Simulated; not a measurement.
**zigzag MoTe2 nanoribbon (N = 6, bare edges): bands by functional**

Aim: is the zigzag MoTe2 nanoribbon (N = 6, bare edges) a metal or a semiconductor?

Calculated with an electronic-structure code; DFT PBE, plane waves, PAW; relaxation of a wire's period, in the first sound run; inputs show where later runs differ.

### Step 1. Starting point

The cell holds 18 atoms: 6 Mo and 12 Te. Its edges and angles: a = 23.397 Å, b = 10.620 Å, c = 3.550 Å, α = 90.0°, β = 90.0°, γ = 90.0°. Vacuum lies along a and b. The structure's axis is c.

### Step 2. Relaxing the period

Band widths follow the bond lengths, so the wire is relaxed first. The atoms and the third cell vector are free; the box across stays fixed as vacuum. Moments are seeded so that a magnetic state can form if it lies lower. A Fermi-Dirac smearing is set since the result may be a metal. The pressure printed is a third of the stress's trace over the whole box, vacuum included; only the stress along the axis is relaxed.

File input.yaml:

```yaml
crystal:
  lattice:
    - [23.397, 0.0, 0.0]
    - [0.0, 10.62, 0.0]
    - [0.0, 0.0, 3.55]
  atoms:
    - { symbol: Mo, position: [0.149591828, 0.5, 0.0], spin: 0.6 }
    - { symbol: Te, position: [0.324793218, 0.670433145, 0.0] }
    - { symbol: Te, position: [0.324793218, 0.329566855, 0.0] }
    - { symbol: Mo, position: [0.412393912, 0.5, 0.0] }
    - { symbol: Te, position: [0.587595302, 0.670433145, 0.0] }
    - { symbol: Te, position: [0.587595302, 0.329566855, 0.0] }
    - { symbol: Mo, position: [0.675195997, 0.5, 0.0] }
    - { symbol: Te, position: [0.850397386, 0.670433145, 0.0] }
    - { symbol: Te, position: [0.850397386, 0.329566855, 0.0] }
    - { symbol: Te, position: [0.193392175, 0.670433145, 0.5] }
    - { symbol: Te, position: [0.193392175, 0.329566855, 0.5] }
    - { symbol: Mo, position: [0.28099287, 0.5, 0.5] }
    - { symbol: Te, position: [0.45619426, 0.670433145, 0.5] }
    - { symbol: Te, position: [0.45619426, 0.329566855, 0.5] }
    - { symbol: Mo, position: [0.543794954, 0.5, 0.5] }
    - { symbol: Te, position: [0.718996344, 0.670433145, 0.5] }
    - { symbol: Te, position: [0.718996344, 0.329566855, 0.5] }
    - { symbol: Mo, position: [0.806597039, 0.5, 0.5], spin: 0.6 }
magnetization:
  spin_polarized: true
kpoints:
  mp_grid: { grid: [1, 1, 23] }
scf:
  occupations: { method: fermi_dirac, width: 0.05 }
hamiltonian:
  xc: pbe
relax:
  cell: { fix: [a, b, alpha, beta, gamma] }
  max_steps: 60
```

Started as:

```console
$ dft run input.yaml --threads 4 --pin off --max-ram 16384MiB --backend cpu --events-out ev --progress --plain --runs-dir out
```

Numbers of over 12 decimals in the logs are rounded to 6 here.

Log:

```text
Engine: dft, aarch64-unknown-linux-gnu
Pseudopotentials: kind: paw
Pseudopotential: Mo, paw, valence charge 14, recommended cutoff 420 eV (normal), Mo.paw
Pseudopotential: Te, paw, valence charge 16, recommended cutoff 420 eV (normal), Te.paw
Functional definition: PBE
  parameter kappa = 0.804
  parameter beta = 0.066725
  exchange = pbe_x(kappa = kappa, mu = beta*pi^2/3)
  correlation = pbe_c(beta = beta)
Crystal: 18 atoms, lattice volume = 882.090 Å³
Basis set: ecut = 420 eV, 17167 PW (Γ), exchange–correlation on 320×144×48 points (8 copies of the dense FFT grid, shifted against one another)
Bands: 167, of which v1, the nominal top of the filled ones, is band 138 counted from 1 (137 counted from 0)
Symmetry: 4 space group operations
Space group: Pmm2 (ITA 25), of the structure as read, at distance tolerance 9.6e-5 Å
Magnetic group: BNS 25.57 (UNI 155), of the structure as read, at distance tolerance 9.6e-5 Å
k-points: 12 of 23
Non-local potential: Mo, projectors of the file, l = 0: 3, l = 1: 2, l = 2: 2, l = 3: 1
Non-local potential: Te, projectors of the file, l = 0: 2, l = 1: 2, l = 2: 2, l = 3: 2
PAW form: soft (Blöchl's): semilocal exchange-correlation on the pseudo side does not see the compensation charge
PAW one-centre angular grid: Mo, 590 points (default); XC on 64 Gauss nodes
PAW one-centre angular grid: Te, 590 points (default); XC on 64 Gauss nodes
Initial density: superposition of atomic densities (neutral atoms: chi_scale 0, normalization atom)
Starting moments: Σ|m| = 1.2 μB on 2 of 18 sites
Initial wavefunctions: pseudopotential atomic-orbital guess
Functional: x = pbe(κ = 0.804, μ = 0.219515), c = pbe(β = 0.066725)
SCF iter   1: F=—  HF=-113500.927520 eV  |F-HF|=—  |Δ(HF+E_count)|=         —  Δρ=1.85e-2 (↑1.85e-2 ↓1.78e-2)  dr2=2.36e1  dr2_m=2.42e-2  M=0.581 μB ∫|m|=1.192 μB  β_m=0.30  ethr=3.10e-3  ⟨swp⟩=7.8  Hψ=15649  notcnv=0  defer=9
Mixer restart at iter 1: flushing history
preconditioner: auto → LDOS  [metal: Δε(μ)=0.048 eV  Ē_g=7.153 eV  σ=0.050 eV  W_gap=0.23  n_scr=180 (ndim 8)  ℏωp=13.0 eV  f_vac=0.434  D(μ)=3.10/eV (n_scr^D=10)]
spin=Collinear: LDOS preconditioning applied to the charge; magnetization (m = ρ↑ − ρ↓) channel mixes plain (no charge-response kernel on spin).
SCF iter   2: F=—  HF=-113497.313213 eV  |F-HF|=—  |Δ(HF+E_count)|=    3.61e0  Δρ=8.62e-3 (↑8.62e-3 ↓8.58e-3)  dr2=6.68e0  dr2_m=1.42e-2  M=0.576 μB ∫|m|=1.179 μB  β_m=0.32  ethr=3.10e-3  ⟨swp⟩=3.0  Hψ=6987  notcnv=0  defer=354
SCF iter   3: F=—  HF=-113496.721399 eV  |F-HF|=—  |Δ(HF+E_count)|=   5.92e-1  Δρ=6.78e-3 (↑6.75e-3 ↓6.78e-3)  dr2=3.16e0  dr2_m=8.63e-3  M=0.561 μB ∫|m|=1.195 μB  β_m=0.32  ethr=2.42e-3  ⟨swp⟩=3.0  Hψ=5344  notcnv=0  defer=354
SCF iter   4: F=—  HF=-113496.484840 eV  |F-HF|=—  |Δ(HF+E_count)|=   2.37e-1  Δρ=4.04e-3 (↑3.97e-3 ↓4.04e-3)  dr2=2.11e0  dr2_m=9.36e-3  M=0.623 μB ∫|m|=1.249 μB  β_m=0.33  ethr=1.14e-3  ⟨swp⟩=3.0  Hψ=5464  notcnv=0  defer=329
SCF iter   5: F=—  HF=-113496.431702 eV  |F-HF|=—  |Δ(HF+E_count)|=   5.31e-2  Δρ=2.74e-3 (↑2.70e-3 ↓2.74e-3)  dr2=8.53e-1  dr2_m=5.76e-3  M=0.606 μB ∫|m|=1.288 μB  β_m=0.35  ethr=7.63e-4  ⟨swp⟩=1.8  Hψ=4067  notcnv=0  defer=329
SCF iter   6: F=—  HF=-113496.396609 eV  |F-HF|=—  |Δ(HF+E_count)|=   3.51e-2  Δρ=1.11e-3 (↑1.11e-3 ↓1.11e-3)  dr2=6.75e-2  dr2_m=3.54e-3  M=0.594 μB ∫|m|=1.372 μB  β_m=0.38  ethr=3.09e-4  ⟨swp⟩=2.0  Hψ=4333  notcnv=0  defer=329
SCF iter   7: F=—  HF=-113496.433766 eV  |F-HF|=—  |Δ(HF+E_count)|=         —  Δρ=2.44e-3 (↑2.44e-3 ↓2.24e-3)  dr2=5.62e-2  dr2_m=3.94e-2  M=0.854 μB ∫|m|=1.685 μB  β_m=0.38  ethr=2.45e-5  ⟨swp⟩=2.2  Hψ=5547  notcnv=0  defer=330
SCF iter   8: F=—  HF=-113496.449811 eV  |F-HF|=—  |Δ(HF+E_count)|=   1.60e-2  Δρ=2.38e-3 (↑2.38e-3 ↓2.01e-3)  dr2=9.75e-2  dr2_m=3.45e-2  M=0.928 μB ∫|m|=1.885 μB  β_m=0.57  ethr=2.04e-5  ⟨swp⟩=2.1  Hψ=5192  notcnv=0  defer=329
SCF iter   9: F=—  HF=-113496.473825 eV  |F-HF|=—  |Δ(HF+E_count)|=         —  Δρ=2.33e-3 (↑2.33e-3 ↓2.02e-3)  dr2=2.86e-1  dr2_m=2.07e-2  M=0.897 μB ∫|m|=2.104 μB  β_m=0.57  ethr=2.04e-5  ⟨swp⟩=2.2  Hψ=6066  notcnv=0  defer=333
SCF iter  10: F=—  HF=-113496.466074 eV  |F-HF|=—  |Δ(HF+E_count)|=   7.75e-3  Δρ=1.16e-3 (↑1.16e-3 ↓8.58e-4)  dr2=8.13e-2  dr2_m=4.02e-3  M=0.912 μB ∫|m|=2.439 μB  β_m=0.64  ethr=2.04e-5  ⟨swp⟩=2.0  Hψ=6716  notcnv=0  defer=333
SCF iter  11: F=—  HF=-113496.465713 eV  |F-HF|=—  |Δ(HF+E_count)|=   3.61e-4  Δρ=6.57e-4 (↑6.57e-4 ↓6.16e-4)  dr2=4.55e-2  dr2_m=7.19e-4  M=0.903 μB ∫|m|=2.676 μB  β_m=0.56  ethr=2.04e-5  ⟨swp⟩=2.0  Hψ=5650  notcnv=0  defer=334
SCF iter  12: F=—  HF=-113496.465808 eV  |F-HF|=—  |Δ(HF+E_count)|=   9.50e-5  Δρ=3.45e-4 (↑3.45e-4 ↓2.22e-4)  dr2=8.84e-3  dr2_m=3.42e-4  M=0.878 μB ∫|m|=2.654 μB  β_m=0.50  ethr=1.65e-5  ⟨swp⟩=1.9  Hψ=4549  notcnv=0  defer=334
SCF iter  13: F=—  HF=-113496.465690 eV  |F-HF|=—  |Δ(HF+E_count)|=   1.18e-4  Δρ=2.15e-4 (↑2.15e-4 ↓1.52e-4)  dr2=1.79e-3  dr2_m=2.13e-4  M=0.868 μB ∫|m|=2.669 μB  β_m=0.56  ethr=3.20e-6  ⟨swp⟩=2.0  Hψ=4516  notcnv=0  defer=333
SCF iter  14: F=—  HF=-113496.465817 eV  |F-HF|=—  |Δ(HF+E_count)|=   1.28e-4  Δρ=1.37e-4 (↑1.37e-4 ↓1.19e-4)  dr2=9.76e-4  dr2_m=7.66e-5  M=0.875 μB ∫|m|=2.742 μB  β_m=0.49  ethr=6.47e-7  ⟨swp⟩=2.0  Hψ=6487  notcnv=0  defer=333
SCF iter  15: F=—  HF=-113496.465776 eV  |F-HF|=—  |Δ(HF+E_count)|=   4.16e-5  Δρ=1.21e-4 (↑1.21e-4 ↓8.52e-5)  dr2=3.06e-4  dr2_m=7.19e-5  M=0.876 μB ∫|m|=2.749 μB  β_m=0.54  ethr=3.54e-7  ⟨swp⟩=2.0  Hψ=4767  notcnv=0  defer=333
SCF iter  16: F=—  HF=-113496.465808 eV  |F-HF|=—  |Δ(HF+E_count)|=   3.20e-5  Δρ=3.92e-5 (↑3.92e-5 ↓3.49e-5)  dr2=5.54e-5  dr2_m=7.96e-6  M=0.874 μB ∫|m|=2.731 μB  β_m=0.52  ethr=1.11e-7  ⟨swp⟩=2.0  Hψ=6485  notcnv=0  defer=333
SCF iter  17: F=—  HF=-113496.465838 eV  |F-HF|=—  |Δ(HF+E_count)|=   3.08e-5  Δρ=2.68e-5 (↑2.68e-5 ↓2.10e-5)  dr2=1.02e-5  dr2_m=3.62e-6  M=0.874 μB ∫|m|=2.730 μB  β_m=0.56  ethr=2.01e-8  ⟨swp⟩=2.0  Hψ=5621  notcnv=0  defer=333
SCF iter  18: F=—  HF=-113496.465841 eV  |F-HF|=—  |Δ(HF+E_count)|=   2.25e-6  Δρ=1.62e-5 (↑1.54e-5 ↓1.62e-5)  dr2=4.56e-6  dr2_m=1.61e-6  M=0.874 μB ∫|m|=2.735 μB  β_m=0.61  ethr=3.69e-9  ⟨swp⟩=2.0  Hψ=6998  notcnv=0  defer=333
SCF iter  19: F=—  HF=-113496.465843 eV  |F-HF|=—  |Δ(HF+E_count)|=   2.11e-6  Δρ=1.19e-5 (↑1.19e-5 ↓9.96e-6)  dr2=4.41e-6  dr2_m=5.53e-7  M=0.874 μB ∫|m|=2.739 μB  β_m=0.53  ethr=1.65e-9  ⟨swp⟩=2.0  Hψ=7278  notcnv=0  defer=333
[...]
Initial wavefunctions: pseudopotential atomic-orbital guess (no wavefunctions were taken with the density)
iter 1 solved again at ethr=1.41e-7 eV; its pass at ethr=3.10e-3 eV (dr2=3.89e-4 eV) is discarded
SCF iter   1: F=—  HF=-113497.122717 eV  |F-HF|=—  |Δ(HF+E_count)|=         —  Δρ=3.25e-6 (↑3.25e-6 ↓3.23e-6)  dr2=5.97e-8  dr2_m=8.17e-10  M=0.574 μB ∫|m|=2.693 μB  β_m=0.65  ethr=1.41e-7  ⟨swp⟩=4.6  Hψ=27386  notcnv=0
eigensolver tolerance schedule: the retry pair's looser diagonalisation over-reported the residual by 6511.23 of it (diagonalisation noise at 0.42 of the residual, at the tolerance the schedule requests for it); recorded, not acted on — ethr = c·dr2/N_el stays at c = 1.0e-1
preconditioner: auto → LDOS  [metal: Δε(μ)=0.033 eV  Ē_g=6.823 eV  σ=0.050 eV  W_gap=0.16  n_scr=86 (ndim 8)  ℏωp=13.0 eV  f_vac=0.446  D(μ)=7.95/eV (n_scr^D=32)]
spin=Collinear: LDOS preconditioning applied to the charge; magnetization (m = ρ↑ − ρ↓) channel mixes plain (no charge-response kernel on spin).
SCF iter   2: F=—  HF=-113497.122921 eV  |F-HF|=—  |Δ(HF+E_count)|=   2.04e-4  Δρ=1.10e-6 (↑1.10e-6 ↓1.07e-6)  dr2=2.49e-8  dr2_m=3.21e-10  M=0.574 μB ∫|m|=2.693 μB  β_m=0.51  ethr=2.16e-11  ⟨swp⟩=3.9  Hψ=11088  notcnv=0
SCF iter   3: F=—  HF=-113497.122921 eV  |F-HF|=—  |Δ(HF+E_count)|=   8.73e-9  Δρ=7.21e-7 (↑7.21e-7 ↓7.19e-7)  dr2=3.19e-8  dr2_m=1.71e-10  M=0.574 μB ∫|m|=2.693 μB  β_m=0.44  ethr=9.00e-12  ⟨swp⟩=2.1  Hψ=6345  notcnv=0
SCF iter   4: F=—  HF=-113497.122921 eV  |F-HF|=—  |Δ(HF+E_count)|=  8.44e-10  Δρ=3.91e-7 (↑3.91e-7 ↓3.84e-7)  dr2=6.08e-9  dr2_m=1.55e-10  M=0.574 μB ∫|m|=2.693 μB  β_m=0.42  ethr=9.00e-12  ⟨swp⟩=2.0  Hψ=4957  notcnv=0
SCF iter   5: F=—  HF=-113497.122921 eV  |F-HF|=—  |Δ(HF+E_count)|=  4.95e-10  Δρ=2.11e-7 (↑1.87e-7 ↓2.11e-7)  dr2=1.34e-9  dr2_m=1.17e-10  M=0.574 μB ∫|m|=2.693 μB  β_m=0.41  ethr=2.20e-12  ⟨swp⟩=2.0  Hψ=4260  notcnv=0
SCF iter   6: F=—  HF=-113497.122921 eV  |F-HF|=—  |Δ(HF+E_count)|=  8.73e-11  Δρ=1.03e-7 (↑1.03e-7 ↓7.09e-8)  dr2=2.60e-10  dr2_m=2.96e-11  M=0.574 μB ∫|m|=2.693 μB  β_m=0.51  ethr=1.00e-12  ⟨swp⟩=1.0  Hψ=4009  notcnv=0
SCF iter   7: F=-113497.122921 eV  HF=-113497.122921 eV  |F-HF|=5.82e-11  |Δ(HF+E_count)|=  5.82e-11  Δρ=6.24e-8 (↑5.23e-8 ↓6.24e-8)  dr2=2.19e-11  dr2_m=2.38e-11  M=0.574 μB ∫|m|=2.693 μB  ethr=1.00e-12  ⟨swp⟩=4.0  Hψ=11672  notcnv=0
SCF 9 converged in 7 iterations: F = -113497.122921 eV  dr2 = 2.19e-11
relax step   9: F+E_penalty+E_count = -113497.12292078 eV  Δ(F+E_penalty+E_count) = +4.853e-4 eV  max|allowed force component| = 9.073e-3 eV/Å  Δτ_max = 0.0000 Å  P = +0.031 GPa  Ω = 877.101 Å³  fix = [a, b, alpha, beta, gamma]  reactions: a -0.008, b +0.103 GPa  stress off target by 3.37e-3 GPa on what of the cell is left free  SCF on the basis re-selected at this cell (its energy is not comparable with the rows above)  (7 SCF iters)
basis re-selected at this cell: Δ(F+E_penalty+E_count) = +4.853e-4 eV, ΔP = +0.000 GPa vs the last step (what re-selecting the basis moved, of the pressure what is left beyond the Pulay correction that the steps carried, after the strain that the cell walked since its last selection, with what the two solves' SCF thresholds leave and, on support functions, any second-order correction that the steps lacked; it is no m [...]
SCF converged after 7 iterations
Magnetization: 0.5735 μB (138.2868 up, 137.7132 down)
Absolute magnetization: 2.7080 μB (∫|ρ↑−ρ↓|, with the PAW one-centre terms)
Spin contamination: 0.9146 ħ² per cell (⟨S²⟩ above its minimum at these occupations)
Per-site moments (μB) at R_I (Å): [(0.985347, 1.116478), (0.00956184, 1.129293), (0.00956184, 1.129293), (0.000664056, 1.127666), (-0.00166722, 1.127519), (-0.00166722, 1.127519), (-0.031011, 1.128835), (-0.196104, 1.118685), (-0.196104, 1.118685), (-0.015720, 1.116478), (-0.015720, 1.116478), (-0.017880, 1.136741), (0.000909821, 1.127666), (0.000909821, 1.127666), (-0.00504265, 1.127519), (-0.016227, 1.121268), (-0.016227, 1.121268), (0.131362, 1.118685)]
Free energy (F): -113497.122921 eV
Harris-Foulkes:  -113497.122921 eV  (|F-HF|=5.82e-11)
Internal energy: -113497.059638 eV  (E = F + TS)
E sigma→0 (E₀):  -113497.091280 eV
Entropy (-TS):   -0.063283 eV (-3.516 meV/atom)
Fermi energy:    4.382662 eV
--- Per-component energies (eV) ---
  E_band       = -5711.433086
  E_kinetic    = 4813.558350
  E_local      = -91807.366228  (includes V_loc(G=0)·N_el)
  E_nonlocal   = -2857.516757
  E_hartree    = 46094.584433
  E_xc         = -2588.426718
  E_vxc        = -2618.192816  (∫ρ·V_xc dr)
  E_paw        = -75161.510595  (= ΣΔE_a)
  E_vpaw       = -5431.082374  (= ΣTr[D̂ρ^β])
  E_aug_tail   = -0.001945  (compensation charges beyond the density's cutoff)
  E_ewald      = 8009.619821
  E_smearing   = -0.063283  (= −TS)
  E_closure    = 0.000000  (closes the sum)
  Σ components = -113497.122921   (vs F -113497.122921, Δ=0.00e0)
--- Forces (eV/Å), atoms counted from 1 ---
  atom   1  Mo     0.00511981     0.00000000     0.00000000
  atom   2  Te     0.00256488    -0.00285279     0.00000000
  atom   3  Te     0.00256488     0.00285279     0.00000000
  atom   4  Mo     0.00159195     0.00000000     0.00000000
  atom   5  Te     0.00282012    -0.00022721     0.00000000
  atom   6  Te     0.00282012     0.00022721     0.00000000
  atom   7  Mo    -0.00681554     0.00000000     0.00000000
  atom   8  Te    -0.00166014    -0.00907258     0.00000000
  atom   9  Te    -0.00166014     0.00907258     0.00000000
  atom  10  Te    -0.00332263     0.00253518     0.00000000
  atom  11  Te    -0.00332263    -0.00253518     0.00000000
  atom  12  Mo    -0.00704420     0.00000000     0.00000000
  atom  13  Te     0.00112120    -0.00063004     0.00000000
  atom  14  Te     0.00112120     0.00063004     0.00000000
  atom  15  Mo    -0.00484591     0.00000000     0.00000000
  atom  16  Te     0.00296651     0.00217595     0.00000000
  atom  17  Te     0.00296651    -0.00217595     0.00000000
  atom  18  Mo     0.00301317     0.00000000     0.00000000
  max |Σ_I F_I| component: 8.25e-7 eV/Å
--- Stress (GPa, compression-positive) ---
       -0.007621       0.000000       0.000000
        0.000000       0.103039       0.000000
        0.000000       0.000000      -0.003369
  P = ⅓ Tr σ = 0.0307 GPa (0.307 kbar)
--- Relaxed structure (8 steps of the walk, 8 accepted, 1 SCFs on fresh bases) ---
  F+E_penalty+E_count = -113497.12292078 eV   max|allowed force component| = 9.073e-3 eV/Å   (the final SCF, on the basis selected at the relaxed cell)
  cell:  # Å, volume = 877.1011 Å³
    - [23.397, 0.0, 0.0]
    - [0.0, 10.62, 0.0]
    - [0.0, 0.0, 3.529921]
  atoms:
    - { symbol: Mo, position: [0.175405, 0.500000, 0.0] }
    - { symbol: Te, position: [0.322417, 0.669070, 0.0] }
    - { symbol: Te, position: [0.322417, 0.330930, 0.0] }
    - { symbol: Mo, position: [0.410746, 0.500000, 0.0] }
    - { symbol: Te, position: [0.586536, 0.670465, 0.0] }
    - { symbol: Te, position: [0.586536, 0.329535, 0.0] }
    - { symbol: Mo, position: [0.674248, 0.500000, 0.0] }
    - { symbol: Te, position: [0.854975, 0.656669, 0.0] }
    - { symbol: Te, position: [0.854975, 0.343331, 0.0] }
    - { symbol: Te, position: [0.189339, 0.690765, 0.500000] }
    - { symbol: Te, position: [0.189339, 0.309235, 0.500000] }
    - { symbol: Mo, position: [0.274534, 0.500000, 0.500000] }
    - { symbol: Te, position: [0.454683, 0.671091, 0.500000] }
    - { symbol: Te, position: [0.454683, 0.328909, 0.500000] }
    - { symbol: Mo, position: [0.542140, 0.500000, 0.500000] }
    - { symbol: Te, position: [0.717600, 0.673218, 0.500000] }
    - { symbol: Te, position: [0.717600, 0.326782, 0.500000] }
    - { symbol: Mo, position: [0.803132, 0.500000, 0.500000] }
```

The job ended after 34 min (4 threads of Arm Neoverse V1, shared host; peak memory 4.2 GiB; 2.2 h of CPU time).

Step by step:

```csv
step,energy less that of the first step (eV),largest force component (eV/Å),pressure (GPa),volume (Å³)
1,0.0000,1.3567,-0.31,882.09
2,-0.3140,0.7143,0.13,876.62
3,-0.5892,0.3460,0.14,874.51
4,-0.6512,0.1211,0.07,876.82
5,-0.6550,0.0654,0.01,877.26
6,-0.6571,0.0385,0.02,877.13
7,-0.6574,0.0195,0.03,876.98
8,-0.6576,0.0091,0.03,877.10
9*,-0.6571,0.0091,0.03,877.10
```

Relaxation steps marked * repeat the geometry before them on a plane-wave basis chosen anew for their cell, so energy and pressure can jump there.

Forces are held to the 4 operations that the run works with; a distortion that breaks them can't arise in this run.

```csv
cell as run,before,after,change
c (Å),3.550,3.530,-0.6 %
```

The atoms that moved most (Å, along periodic axes as changes of fractional coordinates times the final cell, across vacuum about the mean position):

```csv
atom,dx,dy,dz,length
Mo1,0.604,0.000,0.000,0.604
Te11,-0.095,-0.216,0.000,0.236
Te10,-0.095,0.216,0.000,0.236
Te9,0.107,0.146,0.000,0.181
Te8,0.107,-0.146,0.000,0.181
Mo12,-0.151,0.000,0.000,0.151
Mo18,-0.081,0.000,0.000,0.081
Te3,-0.056,0.014,0.000,0.057
```

Numbers from this step:

| Property | Result |
| --- | --- |
| energy at zero smearing | -113497.0913 eV |
| total moment | 0.5735 μB |
| absolute moment | 2.708 μB |
| cell length along the wire | 3.530 Å |

Site moment by atom:

```csv
atom,site moment (μB)
Mo1,0.985
Te2,0.010
Te3,0.010
Mo4,0.001
Te5,-0.002
Te6,-0.002
Mo7,-0.031
Te8,-0.196
Te9,-0.196
Te10,-0.016
Te11,-0.016
Mo12,-0.018
Te13,0.001
Te14,0.001
Mo15,-0.005
Te16,-0.016
Te17,-0.016
Mo18,0.131
```

The cell's length comes to 3.530 Å with an absolute moment of 2.71 μB a cell.

(Part 1 of 4 ends here.)

[Logs are printed without paths, hosts, clocks, repeated set-up lines and the standing remarks that a program may print on its own settings, such as how far it seeks lower states.]

[Hosts, paths, dates, database ids (printed as entryN), source tags and the programs' standing remarks are cut or masked in the printed files.]
